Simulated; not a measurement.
# Transmission past a defect: Cr wire along [110], 5 atoms a period, Au and Au in place of neighbours Cr and Cr

Wanted: the relaxed defect and the transmission past it, beside the channels of the perfect wire.

Program: an electronic-structure code. Level of theory: DFT PBE, plane waves, PAW; relaxation of a wire's period, in the first sound run; inputs show where later runs differ. Results are calculated unless marked as measured.

## Step 1: The starting structure

The cell holds 5 atoms: 5 Cr. Its edges and angles: a = 9.650 Å, b = 8.815 Å, c = 4.031 Å, α = 90.0°, β = 90.0°, γ = 90.0°. Vacuum lies along a and b. The structure's axis is c.

## Step 2: The relaxed wire

Band widths follow the bond lengths, so the wire is relaxed first. The atoms and the third cell vector are free; the box across stays fixed as vacuum. Moments are seeded so that a magnetic state can form if it lies lower. A Fermi-Dirac smearing is set since the result may be a metal. The pressure printed is a third of the stress's trace over the whole box, vacuum included; only the stress along the axis is relaxed.

The input, input.yaml:

```yaml
crystal:
  lattice:
    - [9.65, 0.0, 0.0]
    - [0.0, 8.815, 0.0]
    - [0.0, 0.0, 4.0305086528]
  atoms:
    - { symbol: Cr, position: [0.5, 0.385706183, 0.0], spin: 4.0 }
    - { symbol: Cr, position: [0.352331606, 0.385706183, 0.5], spin: 4.0 }
    - { symbol: Cr, position: [0.5, 0.614322669, 0.5], spin: 4.0 }
    - { symbol: Cr, position: [0.647668394, 0.385706183, 0.5], spin: 4.0 }
    - { symbol: Cr, position: [0.647668394, 0.614322669, 0.0], spin: 4.0 }
magnetization:
  spin_polarized: true
kpoints:
  mp_grid: { grid: [1, 1, 20] }
scf:
  occupations: { method: fermi_dirac, width: 0.05 }
hamiltonian:
  xc: pbe
relax:
  cell: { fix: [a, b, alpha, beta, gamma] }
  max_steps: 60
```

Started as:

```sh
$ dft run input.yaml --threads 8 --pin off --max-ram 16384MiB --backend cpu --events-out ev --progress --plain --runs-dir out
```

Numbers of over 12 decimals in the logs are rounded to 6 here.

Log:

```text
Engine: dft, aarch64-unknown-linux-gnu
Pseudopotentials: kind: paw
Pseudopotential: Cr, paw, valence charge 14, recommended cutoff 420 eV (normal), Cr.paw
Functional definition: PBE
  parameter kappa = 0.804
  parameter beta = 0.066725
  exchange = pbe_x(kappa = kappa, mu = beta*pi^2/3)
  correlation = pbe_c(beta = beta)
Crystal: 5 atoms, lattice volume = 342.854 Å³
Basis set: ecut = 420 eV, 6669 PW (Γ), exchange–correlation on 144×120×54 points (8 copies of the dense FFT grid, shifted against one another)
Bands: 54, of which v1, the nominal top of the filled ones, is band 35 counted from 1 (34 counted from 0)
Symmetry: 2 space group operations
Space group: Pm (ITA 6), of the structure as read, at distance tolerance 7.0e-5 Å
Magnetic group: BNS 6.18 (UNI 25), of the structure as read, at distance tolerance 7.0e-5 Å
k-points: 11 of 20
Non-local potential: Cr, projectors of the file, l = 0: 3, l = 1: 2, l = 2: 3, l = 3: 1
PAW form: soft (Blöchl's): semilocal exchange-correlation on the pseudo side does not see the compensation charge
PAW one-centre angular grid: Cr, 590 points (default); XC on 64 Gauss nodes
Initial density: superposition of atomic densities (neutral atoms: chi_scale 0, normalization atom)
Starting moments: Σ|m| = 20 μB on 5 of 5 sites
Initial wavefunctions: pseudopotential atomic-orbital guess
Functional: x = pbe(κ = 0.804, μ = 0.219515), c = pbe(β = 0.066725)
SCF iter   1: F=—  HF=-16876.543447 eV  |F-HF|=—  |Δ(HF+E_count)|=         —  Δρ=3.54e-2 (↑3.54e-2 ↓2.27e-2)  dr2=1.42e1  dr2_m=1.27e0  M=16.926 μB ∫|m|=16.931 μB  β_m=0.30  ethr=3.10e-3  ⟨swp⟩=8.5  Hψ=5206  notcnv=0
Mixer restart at iter 1: flushing history
preconditioner: auto → LDOS  [metal: Δε(μ)=0.012 eV  Ē_g=4.587 eV  σ=0.050 eV  W_gap=0.06  n_scr=52 (ndim 8)  ℏωp=11.0 eV  f_vac=0.577  D(μ)=11.24/eV (n_scr^D=82)]
spin=Collinear: LDOS preconditioning applied to the charge; magnetization (m = ρ↑ − ρ↓) channel mixes plain (no charge-response kernel on spin).
SCF iter   2: F=—  HF=-16873.670008 eV  |F-HF|=—  |Δ(HF+E_count)|=    2.87e0  Δρ=1.53e-2 (↑1.53e-2 ↓1.50e-2)  dr2=2.98e0  dr2_m=4.22e-1  M=17.403 μB ∫|m|=17.407 μB  β_m=0.41  ethr=3.10e-3  ⟨swp⟩=3.5  Hψ=2544  notcnv=0  defer=68
SCF iter   3: F=—  HF=-16873.543032 eV  |F-HF|=—  |Δ(HF+E_count)|=   1.27e-1  Δρ=8.88e-3 (↑8.88e-3 ↓8.87e-3)  dr2=2.11e-1  dr2_m=2.04e-1  M=17.273 μB ∫|m|=17.285 μB  β_m=0.64  ethr=3.10e-3  ⟨swp⟩=2.0  Hψ=1965  notcnv=0  defer=67
SCF iter   4: F=—  HF=-16888.386931 eV  |F-HF|=—  |Δ(HF+E_count)|=         —  Δρ=1.29e-1 (↑1.29e-1 ↓1.21e-1)  dr2=6.84e-1  dr2_m=4.91e1  M=5.976 μB ∫|m|=15.525 μB  β_m=1.00  ethr=3.01e-4  ⟨swp⟩=2.8  Hψ=2102  notcnv=0  defer=67  κ⁻¹=7.6e-3(r=2)
SCF iter   5: F=—  HF=-16879.572203 eV  |F-HF|=—  |Δ(HF+E_count)|=    8.81e0  Δρ=3.44e-2 (↑3.44e-2 ↓1.09e-2)  dr2=4.91e0  dr2_m=9.04e-1  M=5.259 μB ∫|m|=15.253 μB  β_m=0.64  ethr=7.14e-5  ⟨swp⟩=4.8  Hψ=3609  notcnv=0  defer=68
SCF iter   6: F=—  HF=-16878.285594 eV  |F-HF|=—  |Δ(HF+E_count)|=    1.29e0  Δρ=2.42e-2 (↑2.39e-2 ↓2.42e-2)  dr2=1.46e-1  dr2_m=1.78e0  M=5.200 μB ∫|m|=17.440 μB  β_m=0.67  ethr=7.14e-5  ⟨swp⟩=3.2  Hψ=3165  notcnv=0  defer=95
SCF iter   7: F=—  HF=-16878.192550 eV  |F-HF|=—  |Δ(HF+E_count)|=   9.30e-2  Δρ=1.74e-2 (↑1.64e-2 ↓1.74e-2)  dr2=5.28e-2  dr2_m=8.82e-1  M=5.129 μB ∫|m|=17.499 μB  β_m=0.68  ethr=7.14e-5  ⟨swp⟩=2.2  Hψ=2041  notcnv=0  defer=98
SCF iter   8: F=—  HF=-16878.138913 eV  |F-HF|=—  |Δ(HF+E_count)|=   5.36e-2  Δρ=7.22e-3 (↑7.22e-3 ↓6.18e-3)  dr2=4.63e-2  dr2_m=1.34e-1  M=5.060 μB ∫|m|=17.664 μB  β_m=0.74  ethr=7.14e-5  ⟨swp⟩=2.4  Hψ=2065  notcnv=0  defer=98
SCF iter   9: F=—  HF=-16878.129506 eV  |F-HF|=—  |Δ(HF+E_count)|=   9.41e-3  Δρ=1.95e-3 (↑1.61e-3 ↓1.95e-3)  dr2=2.97e-3  dr2_m=9.30e-3  M=4.994 μB ∫|m|=17.763 μB  β_m=0.73  ethr=6.61e-5  ⟨swp⟩=2.0  Hψ=1838  notcnv=0  defer=98
SCF iter  10: F=—  HF=-16878.130342 eV  |F-HF|=—  |Δ(HF+E_count)|=   8.36e-4  Δρ=3.47e-4 (↑3.06e-4 ↓3.47e-4)  dr2=6.15e-4  dr2_m=1.96e-4  M=4.971 μB ∫|m|=17.788 μB  β_m=0.70  ethr=4.24e-6  ⟨swp⟩=2.5  Hψ=2330  notcnv=0  defer=98
SCF iter  11: F=—  HF=-16878.130519 eV  |F-HF|=—  |Δ(HF+E_count)|=   1.76e-4  Δρ=2.43e-4 (↑1.87e-4 ↓2.43e-4)  dr2=6.75e-5  dr2_m=1.31e-4  M=4.970 μB ∫|m|=17.796 μB  β_m=0.78  ethr=8.79e-7  ⟨swp⟩=2.0  Hψ=1641  notcnv=0  defer=98
SCF iter  12: F=—  HF=-16878.130590 eV  |F-HF|=—  |Δ(HF+E_count)|=   7.10e-5  Δρ=6.19e-5 (↑5.38e-5 ↓6.19e-5)  dr2=2.15e-5  dr2_m=6.20e-6  M=4.968 μB ∫|m|=17.802 μB  β_m=0.76  ethr=9.64e-8  ⟨swp⟩=2.5  Hψ=1988  notcnv=0  defer=98
SCF iter  13: F=—  HF=-16878.130594 eV  |F-HF|=—  |Δ(HF+E_count)|=   4.28e-6  Δρ=2.10e-5 (↑2.10e-5 ↓1.49e-5)  dr2=1.68e-6  dr2_m=7.06e-7  M=4.967 μB ∫|m|=17.802 μB  β_m=0.84  ethr=3.07e-8  ⟨swp⟩=2.2  Hψ=1705  notcnv=0  defer=98
SCF iter  14: F=—  HF=-16878.130597 eV  |F-HF|=—  |Δ(HF+E_count)|=   2.72e-6  Δρ=1.67e-5 (↑1.60e-5 ↓1.67e-5)  dr2=1.09e-6  dr2_m=5.69e-7  M=4.966 μB ∫|m|=17.801 μB  β_m=0.71  ethr=2.41e-9  ⟨swp⟩=2.3  Hψ=2010  notcnv=0  defer=98
SCF iter  15: F=—  HF=-16878.130597 eV  |F-HF|=—  |Δ(HF+E_count)|=   1.19e-8  Δρ=2.72e-6 (↑2.72e-6 ↓2.52e-6)  dr2=4.37e-8  dr2_m=1.38e-8  M=4.966 μB ∫|m|=17.802 μB  β_m=0.77  ethr=1.55e-9  ⟨swp⟩=2.0  Hψ=1598  notcnv=0  defer=98
SCF iter  16: F=-16878.130597 eV  HF=-16878.130597 eV  |F-HF|=6.15e-9  |Δ(HF+E_count)|=   6.33e-8  Δρ=1.35e-6 (↑9.96e-7 ↓1.35e-6)  dr2=1.44e-8  dr2_m=1.96e-9  M=4.966 μB ∫|m|=17.802 μB  ethr=6.24e-11  ⟨swp⟩=1.8  Hψ=3410  notcnv=0
SCF 1 converged in 16 iterations: F = -16878.130597 eV  dr2 = 1.44e-8
  greatest PAW one-centre occupation: 1.000 electrons in one spin orbital (limit 2), on the Cr atom at site 0 (counted from 0), in its partial waves of l = 0
relax step   1: F+E_penalty+E_count = -16878.13059658 eV  Δ(F+E_penalty+E_count) = +0.000e0 eV  max|allowed force component| = 4.087e-1 eV/Å  Δτ_max = 0.0000 Å  P = -0.481 GPa  Ω = 342.854 Å³  fix = [a, b, alpha, beta, gamma]  reactions: a +0.045, b -0.108 GPa; gamma +0.144 GPa/rad  (16 SCF iters, dr2 threshold 1.00e-7 eV, accepted)
Crystal: 5 atoms, lattice volume = 335.030 Å³
Basis set: ecut = 420 eV, 6545 PW (Γ), exchange–correlation on 144×120×54 points (8 copies of the dense FFT grid, shifted against one another)
Initial density: handed on by an earlier stage of this run
Starting moments: Σ|m| = 20 μB on 5 of 5 sites; this step starts from the density that it was given
Initial wavefunctions: those handed on with the density
iter 1 solved again at ethr=6.24e-5 eV; its pass at ethr=3.10e-3 eV (dr2=4.37e-2 eV) is discarded
[...]
relax step  25: F+E_penalty+E_count = -16880.05617960 eV  Δ(F+E_penalty+E_count) = -9.344e-3 eV  max|allowed force component| = 3.710e-2 eV/Å  Δτ_max = 0.0369 Å  P = -0.238 GPa  Ω = 242.182 Å³  energy of the carried Pulay correction = +8.563e-3 eV  fix = [a, b, alpha, beta, gamma]  reactions: a -0.841, b +0.150 GPa; gamma -0.035 GPa/rad  (8 SCF iters, dr2 threshold 5.00e-7 eV, accepted)
relax step  26: F+E_penalty+E_count = -16880.05658439 eV  Δ(F+E_penalty+E_count) = -4.048e-4 eV  max|allowed force component| = 6.728e-3 eV/Å  Δτ_max = 0.0369 Å  P = -0.212 GPa  Ω = 242.150 Å³  energy of the carried Pulay correction = +8.566e-3 eV  fix = [a, b, alpha, beta, gamma]  reactions: a -0.814, b +0.184 GPa; gamma -0.037 GPa/rad  (9 SCF iters, dr2 threshold 8.60e-8 eV, accepted)
Basis set: ecut = 420 eV, 4737 PW (Γ), exchange–correlation on 144×120×40 points (8 copies of the dense FFT grid, shifted against one another)
Initial wavefunctions: pseudopotential atomic-orbital guess (no wavefunctions were taken with the density)
iter 1 solved again at ethr=2.56e-6 eV; its pass at ethr=3.10e-3 eV (dr2=1.79e-3 eV) is discarded
SCF iter   1: F=—  HF=-16880.049826 eV  |F-HF|=—  |Δ(HF+E_count)|=         —  Δρ=2.52e-4 (↑2.52e-4 ↓2.26e-4)  dr2=1.97e-4  dr2_m=6.78e-5  M=4.916 μB ∫|m|=16.788 μB  β_m=0.65  ethr=2.56e-6  ⟨swp⟩=3.0  Hψ=7812  notcnv=0
preconditioner: auto → LDOS  [metal: Δε(μ)=0.009 eV  Ē_g=4.347 eV  σ=0.050 eV  W_gap=0.05  n_scr=16 (ndim 8)  ℏωp=13.1 eV  f_vac=0.528  D(μ)=4.40/eV (n_scr^D=20)]
spin=Collinear: LDOS preconditioning applied to the charge; magnetization (m = ρ↑ − ρ↓) channel mixes plain (no charge-response kernel on spin).
SCF iter   2: F=—  HF=-16880.049825 eV  |F-HF|=—  |Δ(HF+E_count)|=   1.41e-6  Δρ=6.05e-5 (↑6.05e-5 ↓5.97e-5)  dr2=5.23e-5  dr2_m=1.33e-6  M=4.917 μB ∫|m|=16.795 μB  β_m=0.52  ethr=2.82e-7  ⟨swp⟩=1.8  Hψ=1442  notcnv=0
SCF iter   3: F=—  HF=-16880.049847 eV  |F-HF|=—  |Δ(HF+E_count)|=   2.28e-5  Δρ=4.35e-5 (↑3.56e-5 ↓4.35e-5)  dr2=1.07e-5  dr2_m=1.92e-6  M=4.918 μB ∫|m|=16.797 μB  β_m=0.66  ethr=7.47e-8  ⟨swp⟩=1.9  Hψ=1627  notcnv=0
SCF iter   4: F=—  HF=-16880.049859 eV  |F-HF|=—  |Δ(HF+E_count)|=   1.12e-5  Δρ=4.66e-5 (↑3.75e-5 ↓4.66e-5)  dr2=4.47e-6  dr2_m=3.57e-6  M=4.918 μB ∫|m|=16.800 μB  β_m=0.69  ethr=1.54e-8  ⟨swp⟩=2.0  Hψ=1635  notcnv=0
SCF iter   5: F=—  HF=-16880.049861 eV  |F-HF|=—  |Δ(HF+E_count)|=   2.12e-6  Δρ=9.88e-6 (↑9.88e-6 ↓6.73e-6)  dr2=2.92e-7  dr2_m=8.32e-8  M=4.918 μB ∫|m|=16.800 μB  β_m=0.62  ethr=6.39e-9  ⟨swp⟩=2.0  Hψ=2003  notcnv=0
SCF iter   6: F=—  HF=-16880.049861 eV  |F-HF|=—  |Δ(HF+E_count)|=   4.70e-8  Δρ=3.46e-6 (↑3.46e-6 ↓1.76e-6)  dr2=2.79e-8  dr2_m=9.01e-9  M=4.919 μB ∫|m|=16.801 μB  β_m=0.62  ethr=4.17e-10  ⟨swp⟩=2.3  Hψ=1809  notcnv=0
SCF iter   7: F=—  HF=-16880.049861 eV  |F-HF|=—  |Δ(HF+E_count)|=   2.51e-8  Δρ=1.07e-6 (↑9.73e-7 ↓1.07e-6)  dr2=6.37e-9  dr2_m=9.49e-10  M=4.919 μB ∫|m|=16.801 μB  β_m=0.62  ethr=3.98e-11  ⟨swp⟩=2.1  Hψ=1534  notcnv=0
SCF iter   8: F=—  HF=-16880.049861 eV  |F-HF|=—  |Δ(HF+E_count)|=   1.34e-8  Δρ=4.74e-7 (↑3.96e-7 ↓4.74e-7)  dr2=1.42e-9  dr2_m=2.12e-10  M=4.918 μB ∫|m|=16.801 μB  β_m=0.65  ethr=9.09e-12  ⟨swp⟩=2.1  Hψ=1532  notcnv=0
SCF iter   9: F=—  HF=-16880.049860 eV  |F-HF|=—  |Δ(HF+E_count)|=   8.37e-7  Δρ=2.43e-7 (↑1.88e-7 ↓2.43e-7)  dr2=4.75e-10  dr2_m=5.89e-11  M=4.918 μB ∫|m|=16.801 μB  β_m=0.68  ethr=2.03e-12  ⟨swp⟩=4.0  Hψ=2273  notcnv=0
SCF iter  10: F=—  HF=-16880.049860 eV  |F-HF|=—  |Δ(HF+E_count)|=   8.59e-9  Δρ=1.07e-7 (↑1.07e-7 ↓7.57e-8)  dr2=4.33e-11  dr2_m=1.43e-11  M=4.918 μB ∫|m|=16.801 μB  β_m=0.81  ethr=1.00e-12  ⟨swp⟩=2.9  Hψ=1677  notcnv=0
SCF iter  11: F=-16880.049860 eV  HF=-16880.049860 eV  |F-HF|=5.09e-11  |Δ(HF+E_count)|=  7.68e-10  Δρ=5.22e-8 (↑5.22e-8 ↓4.39e-8)  dr2=3.89e-11  dr2_m=1.51e-12  M=4.918 μB ∫|m|=16.801 μB  ethr=1.00e-12  ⟨swp⟩=3.1  Hψ=3874  notcnv=0
the starting moments were not kept: 2 of 5 ended reversed and 3 kept their direction, counting a site from 0.1 μB. The largest reversed, site 4 (counted from 0, in the order of the report's site_moments_mub), started with +4.0 μB and closes at -2.7e0 μB in its sphere.
SCF 27 converged in 11 iterations: F = -16880.049860 eV  dr2 = 3.89e-11
relax step  27: F+E_penalty+E_count = -16880.04985997 eV  Δ(F+E_penalty+E_count) = +6.724e-3 eV  max|allowed force component| = 5.435e-3 eV/Å  Δτ_max = 0.0000 Å  P = -0.208 GPa  Ω = 242.150 Å³  fix = [a, b, alpha, beta, gamma]  reactions: a -0.806, b +0.192 GPa; gamma -0.037 GPa/rad  stress off target by 9.92e-3 GPa on what of the cell is left free  SCF on the basis re-selected at this cell (its energy is not comparable with the rows above)  (11 SCF iters)
basis re-selected at this cell: Δ(F+E_penalty+E_count) = +6.724e-3 eV, ΔP = +0.004 GPa vs the last step (what re-selecting the basis moved, of the pressure what is left beyond the Pulay correction that the steps carried, after the strain that the cell walked since its last selection, with what the two solves' SCF thresholds leave and, on support functions, any second-order correction that the steps lacked; it is no measure of the basis error at this ecutwfc). The dense FFT grid was sized anew with the basis: this SCF ran on 72×60×20 points, the steps before it on 72×60×27, so part of this shift can come from that change (see relax.cell in the input reference). [rest of the remark cut]
SCF converged after 11 iterations
Magnetization: 4.9185 μB (37.4592 up, 32.5408 down)
Absolute magnetization: 16.8006 μB (∫|ρ↑−ρ↓|, with the PAW one-centre terms)
Spin contamination: 4.5964 ħ² per cell (⟨S²⟩ above its minimum at these occupations)
Per-site moments (μB) at R_I (Å): [(-2.343600, 0.991357), (3.387687, 1.013899), (2.664630, 0.991357), (2.854754, 0.995289), (-2.732263, 0.995289)]
Free energy (F): -16880.049860 eV
Harris-Foulkes:  -16880.049860 eV  (|F-HF|=5.09e-11)
Internal energy: -16880.014078 eV  (E = F + TS)
E sigma→0 (E₀):  -16880.031969 eV
Entropy (-TS):   -0.035782 eV (-7.156 meV/atom)
Fermi energy:    2.008182 eV
--- Per-component energies (eV) ---
  E_band       = -1889.785571
  E_kinetic    = 1708.919344
  E_local      = -24016.666621  (includes V_loc(G=0)·N_el)
  E_nonlocal   = 423.560919
  E_hartree    = 11050.802270
  E_xc         = -686.288548
  E_vxc        = -874.110802  (∫ρ·V_xc dr)
  E_paw        = -5998.130257  (= ΣΔE_a)
  E_vpaw       = -1233.095380  (= ΣTr[D̂ρ^β])
  E_aug_tail   = 0.001872  (compensation charges beyond the density's cutoff)
  E_ewald      = 637.786942
  E_smearing   = -0.035782  (= −TS)
  E_closure    = 0.000000  (closes the sum)
  Σ components = -16880.049860   (vs F -16880.049860, Δ=0.00e0)
--- Forces (eV/Å), atoms counted from 1 ---
  atom   1  Cr    -0.00372255    -0.00105347     0.00000000
  atom   2  Cr     0.00366115    -0.00266152    -0.00000000
  atom   3  Cr     0.00137960     0.00502359    -0.00000000
  atom   4  Cr    -0.00316437     0.00412431     0.00000000
  atom   5  Cr     0.00184695    -0.00543606    -0.00000000
  max |Σ_I F_I| component: 3.14e-6 eV/Å
--- Stress (GPa, compression-positive) ---
       -0.805967       0.037187       0.000000
        0.037187       0.192249      -0.000000
        0.000000      -0.000000      -0.009923
  P = ⅓ Tr σ = -0.2079 GPa (-2.079 kbar)
--- Relaxed structure (26 steps of the walk, 23 accepted, 1 SCFs on fresh bases) ---
  F+E_penalty+E_count = -16880.04985997 eV   max|allowed force component| = 5.435e-3 eV/Å   (the final SCF, on the basis selected at the relaxed cell)
  cell:  # Å, volume = 242.1495 Å³
    - [9.65, 0, 0]
    - [0, 8.815, 0]
    - [0, 0, 2.846650]
  atoms:
    - { symbol: Cr, position: [0.455530, 0.421395, 0] }
    - { symbol: Cr, position: [0.253293, 0.472998, 0.5] }
    - { symbol: Cr, position: [0.541426, 0.619933, 0.5] }
    - { symbol: Cr, position: [0.661428, 0.333021, 0.5] }
    - { symbol: Cr, position: [0.735991, 0.538417, 0.0] }
```

The job ended after 3.4 min (8 threads of Arm Neoverse V2, shared host; peak memory 1.5 GiB; 26 min of CPU time).

Step by step (22 of 27):

| step | energy less that of the first step (eV) | largest force component (eV/Å) | pressure (GPa) | volume (Å³) |
| --- | --- | --- | --- | --- |
| 1 | 0.0000 | 0.4087 | -0.48 | 342.85 |
| 2 | -0.0751 | 0.1775 | -0.29 | 335.03 |
| 3 | -0.1906 | 0.4851 | -0.01 | 318.27 |
| 5 | -0.6256 | 0.3582 | -0.37 | 284.73 |
| 6 | -0.9634 | 0.4090 | -0.51 | 267.99 |
| 7 | -1.2570 | 0.1854 | -0.54 | 251.26 |
| 8 | -1.3047 | 0.4071 | 0.79 | 234.53 |
| 10 | -1.3649 | 0.1942 | 0.12 | 241.23 |
| 11 | -1.3601 | 0.2867 | -0.14 | 239.60 |
| 12 | -1.3718 | 0.0597 | -0.07 | 240.43 |
| 13 | -1.3737 | 0.0521 | -0.03 | 240.38 |
| 15 | -1.3783 | 0.0826 | 0.03 | 239.67 |
| 16 | -1.3828 | 0.1021 | -0.13 | 239.62 |
| 17 | -1.3862 | 0.0830 | -0.19 | 240.06 |
| 18 | -1.3892 | 0.0703 | -0.08 | 240.16 |
| 20 | -1.7336 | 0.7011 | 0.42 | 240.63 |
| 21 | -1.9052 | 0.2022 | -0.03 | 243.70 |
| 22 | -1.9138 | 0.2622 | -0.37 | 241.39 |
| 23 | -1.7939 | 0.5003 | -0.23 | 245.82 |
| 25 | -1.9256 | 0.0371 | -0.24 | 242.18 |
| 26 | -1.9260 | 0.0067 | -0.21 | 242.15 |
| 27* | -1.9193 | 0.0054 | -0.21 | 242.15 |

Relaxation steps marked * repeat the geometry before them on a plane-wave basis chosen anew for their cell, so energy and pressure can jump there. Other such steps can lie between the rows shown. Relaxation steps 9, 11, 23 were tried and not accepted.

Forces are held to the 2 operations that the run works with; a distortion that breaks them can't arise in this run.

| cell as run | before | after | change |
| --- | --- | --- | --- |
| c (Å) | 4.031 | 2.847 | -29.4 % |

The atoms that moved most (Å, along periodic axes as changes of fractional coordinates times the final cell, across vacuum about the mean position):

| atom | dx | dy | dz | length |
| --- | --- | --- | --- | --- |
| Cr2 | -0.956 | 0.769 | 0.000 | 1.227 |
| Cr5 | 0.852 | -0.669 | 0.000 | 1.084 |
| Cr1 | -0.429 | 0.315 | 0.000 | 0.532 |
| Cr4 | 0.133 | -0.464 | 0.000 | 0.483 |
| Cr3 | 0.400 | 0.049 | 0.000 | 0.403 |

The relaxed structure:

```cif
data_structure
_symmetry_space_group_name_H-M 'P 1'
_symmetry_Int_Tables_number 1
_cell_length_a 9.6500
_cell_length_b 8.8150
_cell_length_c 2.8466
_cell_angle_alpha 90.000
_cell_angle_beta 90.000
_cell_angle_gamma 90.000
_cell_volume 242.15
loop_
_atom_site_label
_atom_site_type_symbol
_atom_site_fract_x
_atom_site_fract_y
_atom_site_fract_z
_atom_site_occupancy
Cr1 Cr 0.45553 0.42140 0.00000 1
Cr2 Cr 0.25329 0.47300 0.50000 1
Cr3 Cr 0.54143 0.61993 0.50000 1
Cr4 Cr 0.66143 0.33302 0.50000 1
Cr5 Cr 0.73599 0.53842 0.00000 1
```

Numbers from this step:

- energy at zero smearing: -16880.0320 eV
- total moment: 4.918 μB
- absolute moment: 16.80 μB
- cell length along the wire: 2.847 Å

Site moment by atom:

| atom | site moment (μB) |
| --- | --- |
| Cr1 | -2.34 |
| Cr2 | 3.39 |
| Cr3 | 2.66 |
| Cr4 | 2.85 |
| Cr5 | -2.73 |

The cell's length comes to 2.847 Å with an absolute moment of 16.80 μB a cell. That is -29 % against the start, more than a small adjustment. 6 contacts a cell pass between under 1.1 and over 1.27 times the sum of covalent radii, so the wire has rearranged from the shape that names it.

(Part 1 of 5 ends here.)

[Logs are printed without paths, hosts, clocks, repeated set-up lines and the standing remarks that a program may print on its own settings, such as how far it seeks lower states.]

[Hosts, paths, dates, database ids (printed as entryN), source tags and the programs' standing remarks are cut or masked in the printed files.]
